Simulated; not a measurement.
An ordered 4-atom cell of Ga2PN on the zincblende lattice (R3m): a single-point calculation in a plane-wave code (HSE06). The geometry is the r2SCAN minimum.

Input file:
```yaml
crystal:
  lattice:
    - [1.7612221336, 1.0168420729, 5.8167776029]
    - [-1.7612221336, 1.0168420729, 5.8167776029]
    - [0.0, -2.0336841459, 5.8167776029]
  atoms:
    - { symbol: "N", position: [0.0007122858, 0.0007122858, 0.0007122858] }
    - { symbol: P, position: [0.5012177282, 0.5012177282, 0.5012177282] }
    - { symbol: Ga, position: [0.635388792, 0.635388792, 0.635388792] }
    - { symbol: Ga, position: [0.112681194, 0.112681194, 0.112681194] }
kpoints:
  mp_grid: { grid: [6, 6, 6] }
  band_path:
    path:
      - [0.0, 0.0, 0.0]
      - [-0.5, -0.5, -0.5]
      - [-0.5, -0.1870394721, -0.8129605279]
      - [-0.1870394721, 0.1870394721, -0.5]
      - [0.0, 0.0, -0.5]
      - [0.0, 0.343519736, -0.343519736]
      - [-0.343519736, 0.0, -0.656480264]
      - [-0.5, 0.0, -0.5]
      - [0.0, 0.0, -0.1]
    npoints: 1
hamiltonian:
  xc: hse06
scf:
  occupations: { method: fermi_dirac, width: 0.02 }
  n_extra_bands: 5
output:
  forces: true
  stress: true
  eigenvalues: true
```

Command: `dft run input.yaml --threads 2 --pin off --max-ram 2211MiB --backend cpu --events-out ev --progress --plain --runs-dir out`.

The log, with set-up remarks and timings taken out:
```
Pseudopotential: N, paw, valence charge 5, recommended cutoff 420 eV (normal)
Pseudopotential: P, paw, valence charge 5, recommended cutoff 420 eV (normal)
Pseudopotential: Ga, paw, valence charge 13, recommended cutoff 420 eV (normal)
Functional definition: HSE06
Crystal: 4 atoms, lattice volume = 62.503 Å³
Basis set: ecut = 420 eV, 1219 PW (Γ), FFT grids on a1−a3, a2−a3, a3
Bands: 23, of which v1, the nominal top of the filled ones, is band 18 counted from 1 (17 counted from 0)
Symmetry: 6 space group operations
Space group: R3m (ITA 160)
k-points: 32 of 216 (time reversal used)
Exchange kernel: α = 0.2500, screened, ω = 0.2079 Å⁻¹, Wigner–Seitz truncation, v(0) = 1046.1151 eV·Å³, q-mesh 6×6×6
hybrid outer 1: dexx = +2.037e-2 eV, tail = 5.98e-5 eV
hybrid outer 2: dexx = +1.558e-6 eV, tail = 2.93e-8 eV, Δε = 3.45e-3 eV, ΔF = 3.34e-3 eV/Å
NSCF: frozen V_eff on 9 k-points
Free energy (F): -8707.773727 eV
Internal energy: -8707.773319 eV  (E = F + TS)
E sigma→0 (E₀):  -8707.773523 eV
Entropy (-TS):   -0.000408 eV (-0.102 meV/atom)
Fermi energy:    8.812953 eV
--- Forces (eV/Å), atoms counted from 1 ---
  atom   1  N       0.00000      0.00000    -0.00592
  atom   2  P       0.00000      0.00000      0.05819
  atom   3  Ga      0.00000      0.00000      0.06086
  atom   4  Ga      0.00000      0.00000    -0.11317
--- Stress (GPa, compression-positive) ---
        0.255646       0.000000       0.000000
        0.000000       0.255646       0.000000
        0.000000       0.000000       0.490988
  P = ⅓ Tr σ = 0.3341 GPa (3.341 kbar)
--- Band table (eV; the first three rows and the last of 32) ---
  k-point 0: bands = […, 0.1366, 5.6288, 5.6288, 7.0766, 8.3330, 8.8040, 8.8040, 13.6325, 14.6596, 14.6596, …]
  k-point 1: bands = […, 0.4872, 4.0340, 5.3215, 6.4668, 6.7428, 8.0733, 9.9111, 13.5284, 14.3232, 15.3582, …]
  k-point 2: bands = […, 0.9379, 2.6094, 3.4472, 4.7827, 5.6408, 7.0337, 11.3910, 12.6733, 13.3029, 14.9114, …]
  k-point 31: bands = […, 2.8063, 3.3714, 5.6768, 5.6768, 8.6158, 8.6158, 10.2023, 13.1490, 14.2207, 14.9603, …]
```

The rows of the band table are 0: (0, 0, 0) = Γ, 1: (0, 0, 1/6), 2: (0, 0, 1/3), 31: (-1/2, -1/2, -1/2) = T.

The file bands.tsv (bands near the Fermi energy, numbered from 0, rounded):
```tsv
# k_distance	band_13	band_14	band_15	band_16	band_17	band_18	band_19	band_20	band_21
# fermi_ev = 8.812935
# [0, 0, 0] at k_distance = 0.000000
# [-0.5, -0.5, -0.5] at k_distance = 0.540092
# [-0.5, -0.1870394721, -0.8129605279] at k_distance = 1.656583
# [-0.1870394721, 0.1870394721, -0.5] at k_distance = 2.038016
# [0, 0, -0.5] at k_distance = 2.705282
# [0, 0.343519736, -0.343519736] at k_distance = 3.344712
# [-0.343519736, 0, -0.656480264] at k_distance = 3.710233
# [-0.5, 0, -0.5] at k_distance = 4.268479
# [0, 0, -0.1] at k_distance = 5.266433
# levels_relative_to = fermi_ev
0.000	-3.184	-3.184	-1.736	-0.480	-0.009	-0.009	4.820	5.847	5.847
0.540	-5.441	-3.136	-3.136	-0.197	-0.197	1.389	4.336	5.408	6.147
1.657	-7.796	-5.770	-5.017	-3.985	-3.092	2.988	3.740	4.772	7.048
2.038	-7.796	-5.770	-5.017	-3.985	-3.092	2.988	3.740	4.772	7.048
2.705	-7.329	-5.021	-4.564	-4.271	-2.192	2.775	3.700	4.211	5.876
3.345	-7.781	-5.937	-4.941	-4.085	-3.123	2.966	4.220	4.638	6.555
3.710	-7.781	-5.937	-4.941	-4.085	-3.123	2.966	4.220	4.638	6.555
4.268	-8.177	-4.489	-4.345	-2.403	-1.754	1.176	2.954	3.064	6.462
5.266	-3.937	-3.305	-1.850	-1.095	-0.316	0.301	5.149	5.975	6.242
```
In order the rows are Γ, T, H₂, H₀, L, S₀, S₂, F, L–Γ (0.80).

With HSE06 the gap closes, the bands meeting at Γ. (A hybrid can keep a metallic filling that it started from; no other start was tried.) The gap is the least over the mesh and the extra points. The mean stress, +0.3 GPa, is small, and the program warns that its thresholds are loose for a hybrid's stress. The largest force is 0.11 eV/Å.

The cell comes from a prototype generator: it can be a known phase or a hypothetical one. Spin polarisation is off.

Run times: 4 timed runs behind this (inputs of 4 atoms) took 4.1 s to 3.3 min of wall time each, on 2 threads (processor not recorded). Of these: r2SCAN relaxation, 34 s; HSE06 single point, 3.3 min. Each time covers all that its run computed. The program was a development build.
